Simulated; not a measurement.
The calculation used an electronic-structure code, DFT PBE, scalar-relativistic, plane waves, PAW. All cells share a 420 eV cutoff and Γ-centred k meshes spaced at most about 0.3 Å⁻¹ (about 0.25 or finer for metals, 2π included). No spin polarisation.

Temperature and zero-point effects are left out.

Compare these two cells of Al₄GaRu₂, each relaxed at this level.

A.

```
Al Ga Ru
1.0
     6.04922    0.00000    0.00000
     0.00000    6.04922    0.00000
     0.00000    0.00000    2.94473
Al Ga Ru
4 1 2
Direct
  0.73374 0.73374 0.00000
  0.26626 0.26626 0.00000
  0.26626 0.73374 0.00000
  0.73374 0.26626 0.00000
  0.00000 0.00000 0.50000
  0.50000 0.00000 0.50000
  0.00000 0.50000 0.50000
```

B.

```
Al Ga Ru
1.0
     3.36976   -3.76554    0.00000
     3.36976    3.76554    0.00000
    -0.23330    0.00000    4.37627
Al Ga Ru
4 1 2
Direct
  0.34466 0.97466 0.25608
  0.65534 0.02534 0.74392
  0.02534 0.65534 0.74392
  0.97466 0.34466 0.25608
  0.50000 0.50000 0.00000
  0.83734 0.83734 0.24234
  0.16266 0.16266 0.75766
```

Task: Which form is favoured at zero pressure, and by what margin per atom?

Result: B is lower, by 152 meV/atom. A has space group P4/mmm (No. 123), 15.4 Å³/atom and no gap on its mesh; B has space group C2/m (No. 12), 15.9 Å³/atom and no gap. Counting all near atoms (those within 1.25 times the shortest distance at each site; a plus sign parts nearer from farther groups), A has Al 12, Ga 14, Ru 8+4 and B has Al 11, Ga 2+8, Ru 9+1. In A, Al has 4 Ru at 2.60 Å, 2 Ga at 2.71 Å, 4 Al at 2.83–2.94 Å and 2 Al at 3.22 Å; around Ga lie 8 Al at 2.71 Å, 2 Ga at 2.94 Å and 4 Ru at 3.02 Å; Ru has 8 Al at 2.60 Å, 2 Ru at 2.94 Å and 2 Ga at 3.02 Å. In B, around Al lie 4 Ru at 2.58–2.66 Å, 1 Al at 2.60 Å, 2 Al at 2.79 Å, 2 Ga at 2.81–2.96 Å and 2 Al at 3.03–3.11 Å; around Ga lie 2 Ru at 2.46 Å and 8 Al at 2.81–2.96 Å; Ru has 1 Ga at 2.46 Å, 8 Al at 2.58–2.66 Å and 2 Ru at 3.06–3.13 Å. Both come from invented guesses.

Cells relaxed within their symmetry can be saddle points.
